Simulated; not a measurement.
input.yaml

```yaml
crystal:
  lattice:
    - [2.9273670096, 0.0, 0.0]
    - [-1.4636835048, 2.5351741965, 0.0]
    - [0.0, 0.0, 5.7268036405]
  atoms:
    - { symbol: Cd, position: [0.3333333333, 0.6666666667, 0.25] }
    - { symbol: Cd, position: [0.6666666667, 0.3333333333, 0.75] }
hamiltonian:
  xc: pbesol
  pseudopotentials:
    kind: paw_fr
    paw:
      Cd: "pseudopotentials/Cd.paw"
basis:
  ecutwfc: 420
  fft_grid_basis: typed
kpoints:
  mp_grid: { grid: [12, 12, 6], shift: [0, 0, 0] }
magnetization:
  noncollinear: true
  spin_orbit: true
scf:
  occupations: { method: fermi_dirac, width: 0.1 }
```

Output

```
Warning: the record states the generating functional pbe (its physics header spells it `PBE`), which answers neither for hamiltonian.xc's functional nor for the pbesol family's — results may be inconsistent (PPs are generated against a specific XC)
Engine: dft, aarch64-unknown-linux-gnu
Pseudopotentials: kind: paw_fr
Pseudopotential: Cd, paw_fr, valence charge 20, recommended cutoff 420 eV (normal) 
Functional definition: PBEsol
  exchange = pbesol_x
  correlation = pbesol_c
non-collinear run that drives no moment, with spin-orbit: no starting moment large enough to seed its density (crystal.atoms[].spin), no starting occupations that ask for one, no magnetisation constraint and no magnetic field, so the semilocal B_xc is pinned to zero
Crystal: 2 atoms, lattice volume = 42.501 Å³
Basis set: ecut = 420 eV, 835 PW (Γ)
Bands: 48, of which v1, the nominal top of the filled ones, is band 40 counted from 1 (39 counted from 0)
Symmetry: 24 space group operations + 24 with time reversal
Magnetic group: BNS 194.264 (UNI 1494), of the structure as read, at distance tolerance 3.5e-5 Å
k-points: 76 of 864
Projection manifold: j_resolved (fully-relativistic pseudo-atomic orbitals)
Non-local potential: Cd, projectors of the file, l = 0: 3, l = 1: 4, l = 2: 4, l = 3: 2
PAW form: soft (Blöchl's): semilocal exchange-correlation on the pseudo side does not see the compensation charge
PAW frozen core: Cd, regenerated for the run's functional, and the local potential with it (the file was generated under x = pbe(κ = 0.804, μ = 0.2195149727645171), c = pbe(β = 0.06672455060314922))
PAW one-centre angular grid: Cd, 590 points (default); XC on 64 Gauss nodes
Initial density: superposition of atomic densities (chi_scale 0.1, normalization cell)
Initial wavefunctions: pseudopotential atomic-orbital guess
Functional: x = pbesol(κ = 0.804, μ = 0.12345679012345678), c = pbesol(β = 0.046)
SCF iter   1: F=—  HF=-16373.620511 eV  |F-HF|=—  |Δ(HF+E_count)|=         —  Δρ=3.45e-2  dr2=5.89e-1  dr2_m=0.00e0 (ungated)  ethr=3.10e-3  |M|=0.00e0 ∫|m|=0.00e0 μB  |m|>n=0.0e0 m-floor=0.0e0 τ_xc=0.0e0  β_m=0.30  ⟨swp⟩=9.0  Hψ=8760  notcnv=0  defer=30
SCF iter   2: F=—  HF=-16373.451874 eV  |F-HF|=—  |Δ(HF+E_count)|=   1.69e-1  Δρ=1.49e-2  dr2=1.02e-1  dr2_m=0.00e0 (ungated)  ethr=1.47e-3  |M|=0.00e0 ∫|m|=0.00e0 μB  |m|>n=0.0e0 m-floor=0.0e0 τ_xc=0.0e0  β_m=0.40  ⟨swp⟩=2.5  Hψ=3200  notcnv=0  defer=136
SCF iter   3: F=—  HF=-16373.425355 eV  |F-HF|=—  |Δ(HF+E_count)|=   2.65e-2  Δρ=6.51e-3  dr2=9.89e-3  dr2_m=0.00e0 (ungated)  ethr=2.54e-4  |M|=0.00e0 ∫|m|=0.00e0 μB  |m|>n=0.0e0 m-floor=0.0e0 τ_xc=0.0e0  β_m=0.57  ⟨swp⟩=2.1  Hψ=2833  notcnv=0  defer=136
SCF iter   4: F=—  HF=-16373.422948 eV  |F-HF|=—  |Δ(HF+E_count)|=   2.41e-3  Δρ=6.15e-4  dr2=9.32e-5  dr2_m=0.00e0 (ungated)  ethr=2.47e-5  |M|=0.00e0 ∫|m|=0.00e0 μB  |m|>n=0.0e0 m-floor=0.0e0 τ_xc=0.0e0  β_m=0.72  ⟨swp⟩=2.0  Hψ=3529  notcnv=0  defer=136
SCF iter   5: F=—  HF=-16373.422944 eV  |F-HF|=—  |Δ(HF+E_count)|=   3.51e-6  Δρ=1.42e-4  dr2=5.53e-6  dr2_m=0.00e0 (ungated)  ethr=2.33e-7  |M|=0.00e0 ∫|m|=0.00e0 μB  |m|>n=0.0e0 m-floor=0.0e0 τ_xc=0.0e0  β_m=0.83  ⟨swp⟩=2.0  Hψ=2654  notcnv=0  defer=136
SCF iter   6: F=-16373.422943 eV  HF=-16373.422943 eV  |F-HF|=8.00e-9  |Δ(HF+E_count)|=   7.23e-7  Δρ=1.65e-5  dr2=5.65e-8  dr2_m=0.00e0 (ungated)  ethr=2.50e-10  |M|=0.00e0 ∫|m|=0.00e0 μB  |m|>n=0.0e0 m-floor=0.0e0 τ_xc=0.0e0  ⟨swp⟩=1.7  Hψ=5007  notcnv=0
SCF 1 converged in 6 iterations: F = -16373.422943 eV  dr2 = 5.65e-8
SCF converged after 6 iterations
Magnetization: |M| = 0.0000 μB,  M = (+0.0000, +0.0000, +0.0000) μB
Absolute magnetization: 0.0000 μB (∫|m|)
  site 0: m = (+0.0000, +0.0000, +0.0000) μB, |m| = 0.0000 μB  (R = 1.21 Å)
  site 1: m = (+0.0000, +0.0000, +0.0000) μB, |m| = 0.0000 μB  (R = 1.21 Å)
Free energy (F): -16373.422943 eV
Harris-Foulkes:  -16373.422943 eV  (|F-HF|=8.00e-9)
Internal energy: -16373.410796 eV  (E = F + TS)
E sigma→0 (E₀):  -16373.416870 eV
Entropy (-TS):   -0.012147 eV (-6.074 meV/atom)
Fermi energy:    14.810363 eV
--- Per-component energies (eV) ---
  E_band       = -784.927739
  E_kinetic    = 1010.070570
  E_local      = -5850.950270  (includes V_loc(G=0)·N_el)
  E_nonlocal   = 66.447540
  E_hartree    = 2753.099648
  E_xc         = -352.184595
  E_vxc        = -443.782180  (∫ρ·V_xc dr)
  E_paw        = -8027.816845  (= ΣΔE_a)
  E_vpaw       = -1072.896895  (= ΣTr[D̂ρ^β])
  E_aug_tail   = 0.000025  (compensation charges beyond the density's cutoff)
  E_ewald      = -5972.765621
  E_core_change = 0.688752  (= ΣΔE_core)
  E_smearing   = -0.012147  (= −TS)
  E_closure    = -0.000000  (closes the sum)
  Σ components = -16373.422943   (vs F -16373.422943, Δ=0.00e0)
```

Cost: a run of the calculation behind this (2 atoms in its input) took 7.4 s on 4 threads (processor not recorded). The program was a development build.
